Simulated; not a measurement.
Level of theory: DFT PBE, scalar-relativistic, plane waves, PAW. All cells share a 420 eV cutoff and Γ-centred k meshes spaced about 0.3 Å⁻¹ or finer (0.25 for metals, 2π included). No spin polarisation.

These are static total energies at zero pressure.

Compare these two cells of Ta3GeMo, each relaxed at this level.

A.

```
Ta Ge Mo
1.0
     4.94458   -5.15446    0.00000
     4.94458    5.15446    0.00000
     0.00000    0.00000    3.44368
Ta Ge Mo
6 2 2
Direct
  0.16665 0.16665 0.50000
  0.83335 0.83335 0.50000
  0.34067 0.65933 0.50000
  0.65933 0.34067 0.50000
  0.00000 0.50000 0.00000
  0.50000 0.00000 0.00000
  0.36540 0.36540 0.00000
  0.63460 0.63460 0.00000
  0.14100 0.85900 0.00000
  0.85900 0.14100 0.00000
```

B.

```
Ta Ge Mo
1.0
     3.37165    0.00000    0.00000
     0.00000    3.37165    0.00000
     0.00000    0.00000   14.99460
Ta Ge Mo
6 2 2
Direct
  0.50000 0.50000 0.50000
  0.50000 0.50000 0.70210
  0.50000 0.50000 0.29790
  0.00000 0.00000 0.00000
  0.50000 0.50000 0.89451
  0.50000 0.50000 0.10549
  0.00000 0.00000 0.19898
  0.00000 0.00000 0.80102
  0.00000 0.00000 0.39395
  0.00000 0.00000 0.60605
```

**Question.** Which would you expect to be lower, and how large is the difference?

**Answer.** B is lower, by 231 meV/atom. A has space group Cmmm (No. 65), 17.6 Å³/atom and no gap on its mesh; B has space group P4/mmm (No. 123), 17.0 Å³/atom and no gap. Counting Mo or Ta atoms around Ge (for each partner element, those within 1.25 times its shortest distance or 1.15 times the sum of covalent radii, where it is the nearest in units of that sum or under 1.3), A has Ge 8 and B has Ge 10. Both come from trial cells of a structure search.

Spin–orbit coupling, which can matter for Ta, is left out. Trial moments fell under 0.15 μB along the way in Cmmm and P4/mmm; another start might hold them. With atoms moved at random, B came back. A had no clear such test and can be a saddle point.

Wall time of the runs, where recorded: PBE single point (2 runs, 10 atoms), 30 to 91 s each on one thread; PBE cell relaxation (2 runs, 10 atoms), 2.7 to 8.2 min each on one thread; PBE phonon run, 28 min on 3 threads. They ran on Intel Xeon at 2.7 GHz. Launch command of the longest: `dft run input.yaml --threads 3 --pin off --max-ram 7680MiB --backend cpu --events-out ev --progress --plain --runs-dir out`. Each time covers all that its run computed. The hosts were shared with other jobs. The program was a development build.
